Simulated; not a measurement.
# Trial structures of ZnCdS2: starts and ends

Level of theory: DFT PBE, scalar-relativistic, plane waves, PAW. All cells share a 420 eV cutoff and Γ-centred k meshes spaced about 0.3 Å⁻¹ or finer (0.25 for metals, 2π included). No spin polarisation in the final relaxations.

Each guess was relaxed in cell and atoms at zero pressure, within the symmetry of its start. These are static total energies at zero pressure. Coordination counts S atoms around Cd and Zn (those within 1.25 times the shortest such distance or 1.15 times the sum of covalent radii).

```
guess                            made from  start group  V start (Å³/atom)             end group  V end (Å³/atom)  coordination at the end  gap on mesh (eV)  E over the lowest end (meV/atom)
    1  a cell proposed by chemical analogy          R3m               22.1                   R3m             23.0               Zn 4, Cd 4              1.27                                25
    2  a cell proposed by chemical analogy        P-4m2               22.1                     ?                ?                        ?                 ?                                 ?
    3  a cell proposed by chemical analogy       Pmc2_1               22.3                Pmc2_1             22.9               Zn 4, Cd 4              1.43                                 6
    4  a cell proposed by chemical analogy         P3m1               22.3                  P3m1             23.0               Zn 4, Cd 4              1.32                                26
    5  a cell proposed by chemical analogy        I-42d               22.2  I-42d (chalcopyrite)             22.9               Zn 4, Cd 4              1.42                                 1
    6  a cell proposed by chemical analogy       Pna2_1               22.3                Pna2_1             22.9               Zn 4, Cd 4              1.49                                 0
```

Guess 2 as it starts:

```
Zn Cd S
1.0
     3.97000    0.00000    0.00000
     0.00000    3.97000    0.00000
     0.00000    0.00000    5.62000
Zn Cd S
1 1 2
Direct
  0.00000 0.00000 0.00000
  0.50000 0.50000 0.50000
  0.50000 0.00000 0.77000
  0.00000 0.50000 0.23000
```

Task: Fill in the missing row: what does this guess relax into, and where does it rank?

Result: It ends in Zn and Cd ordered on zinc blende sites, space group P-4m2 (No. 115), with a = 3.997 Å, c = 5.744 Å, 22.9 Å³/atom and a gap of 1.37 eV; its coordination is Zn 4, Cd 4. It lies 11 meV/atom over the lowest end, above guess 3 and below guess 1. Counting S atoms around Cd and Zn, this end and the lowest (guess 6) both have Zn 4, Cd 4.

```
CELL_PARAMETERS angstrom
3.99692 0.00000 0.00000
0.00000 3.99692 0.00000
0.00000 0.00000 5.74399
ATOMIC_POSITIONS crystal
Zn 0.00000 0.00000 0.00000
Cd 0.50000 0.50000 0.50000
S 0.50000 0.00000 0.77510
S 0.00000 0.50000 0.22490
```

The zero of energy is the elements' standard structures at the same level; no fitted shifts are applied.

Task: Is the lowest end bound against the elements?

Result: Yes: its formation energy is −0.735 eV/atom. It lies below the elements, which doesn't yet make it stable against other compounds or structures.

Kohn–Sham gaps at this level usually fall short of measured ones. The reference form of S is held partly by dispersion forces, which this level lacks. With atoms moved at random, Pna2_1 and Pmc2_1 came back. Without a clear test, and held by symmetry: I-42d, P-4m2, R3m and P3m1. A lower structure may well exist outside this small set. Some types were kept out of the candidates beforehand, so the set may lack a known form.

Cost: 12 of the runs behind this (PBE cell relaxation; inputs of 4 to 16 atoms) needed 17 s to 6.7 min of wall time each (median 2.2 min), on 1 to 4 threads of AMD EPYC 7571. Launch command of the longest: `dft run input.yaml --threads 1 --pin off --max-ram 2560MiB --backend cpu --events-out ev --progress --plain --runs-dir out`. The hosts were shared with other jobs. The program was a development build.
